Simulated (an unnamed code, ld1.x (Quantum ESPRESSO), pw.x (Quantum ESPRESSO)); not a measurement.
**From atom to crystal: TM potential for Sc**

```
Element                 : scandium
Generator               : ld1.x (Quantum ESPRESSO) 7.5
Type                    : norm-conserving Troullier–Martins (Kleinman–Bylander form)
Functional              : LDA (PW92)
Relativity              : scalar-relativistic
Frozen core             : [Ar]
Valence charge          : 3
Reference configuration : 3d1 4s2 4p0
Partial waves           : 4s (bound): rc 2.60 bohr; 4p (bound, empty): rc 3.60 bohr; 3d (bound): rc 2.20 bohr
Local potential         : all-electron potential smoothed inside 2.55 bohr (lloc = -1)
Core correction         : Bessel-smoothed model core inside 2.25 bohr
```

Atomic tests: cutoffs needed: 40 Ry and 50 Ry (the cutoffs (Ry, on a coarse ladder) from which the occupation-weighted sum of valence levels, in a spherical-Bessel basis at the reference potential, stays within 10 and 1 mRy of its value at 400 Ry); ghost test: no extra level below or beside the all-electron valence levels (s, p, d, f tested) (spherical-Bessel basis up to 400 Ry, 20 bohr box); largest excitation error: -177 meV (all-electron minus pseudo) for 3d2 4s0 4p0, out of 7 test configurations.

Crystal test: bcc Sc in pw.x 7.5, no spin, 13³ k-points, Fermi–Dirac smearing 0.01 Ry, cutoffs 60/240 Ry. The reference is all-electron LAPW (unnamed code) with the same functional, mesh and smearing; V0 and B0 come from Birch–Murnaghan fits to the pressures at five volumes. Errors are pseudo minus all-electron; Δ is the rms difference of the E(V) curves that follow from these fits, minima aligned, over ±6 % about the mean V0. Mesh and smearing are coarse, so the numbers serve the comparison and aren't converged zero-temperature values; the lattice is a test structure that the element need not adopt.

All-electron: a0 = 3.574 Å (V0 = 22.83 Å³/atom), B0 = 58.1 GPa.

Question: How far does the potential miss the all-electron equation of state?

Answer: mean pressure error (GPa): -0.88; a0 (Å): 3.556; a0 error (%): -0.50; B0 error (%): +4.2; Δ (meV/atom): 4.3. The largest radius (3.60 bohr) exceeds half the bond length (2.92 bohr), so the spheres overlap, which is one possible source of error among others. This is a poor potential for the solid. The logarithmic derivative shows an extra or strongly shifted pseudo pole above the reference energy (s near 0.67 Ry).

```
V (Å³/atom)  P all-electron (GPa)  P pseudo (GPa)
     21.672                  3.26            2.37
     22.243                  1.56            0.67
     22.813                  0.03           -0.85
     23.383                 -1.35           -2.22
     23.954                 -2.60           -3.45
```

Question: At the middle volume, how do free energy and pressure move when the wave cutoff is lowered (ecutrho kept at four times it)?

Answer:

```tsv
cutoff (Ry)	shift of F (meV/atom)	shift of P (GPa)
27	+1237.5	-22.46
36	+197.0	-7.52
48	+5.6	-0.45
```

The run at the middle volume (84 k-points, 7 iterations) took about 9.1 s on one core of a shared host (Neoverse-V1, 32 threads, 247 GiB, load 17).
